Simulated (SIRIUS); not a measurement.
TiSe:

```xyz
2
Lattice="3.4034 0.0000 0.0000 0.0000 3.4034 0.0000 0.0000 0.0000 3.4034" Properties=species:S:1:pos:R:3 pbc="T T T"
Ti    0.0000    0.0000    0.0000
Se    1.7017    1.7017    1.7017
```

The cell comes from a database or a generator and needn't be the stable form of this composition.

* Program: SIRIUS 7.12.0
* Task: single point
* Functional: PBE
* Potentials or basis: all-electron FP-LAPW
* Cutoff: 183 eV
* Basis: apw+lo standard
* k mesh: 8 × 8 × 8
* Occupations: fermi-dirac, width 0.05 eV
* Spin: no spin polarisation

On this cell: largest force zero by symmetry; band gap on the k mesh none (metal or under the smearing width).

The same run follows on a disturbed copy (atoms moved at random):

```
CELL_PARAMETERS angstrom
3.40340 0.00000 0.00000
0.00000 3.40340 0.00000
0.00000 0.00000 3.40340
ATOMIC_POSITIONS crystal
Ti 0.00967 0.00206 0.99725
Se 0.48782 0.50170 0.50027
```

What does the disturbed cell give?

The energy (extrapolated to zero smearing) moves by -0.5 meV/atom; largest force 0.024 eV/Å; band gap on the k mesh none (metal or under the smearing width).

Forces on the atoms (eV/Å):
```
Ti   0.021  0.000 -0.003
Se  -0.024  0.000  0.003
```

Time and hardware: of two timed runs behind this (PBE single point; inputs of 2 atoms), the shorter needed 46 s of wall time and the longer 3.1 min, on one thread of Arm Neoverse V2. The hosts were shared, so the times are rough.
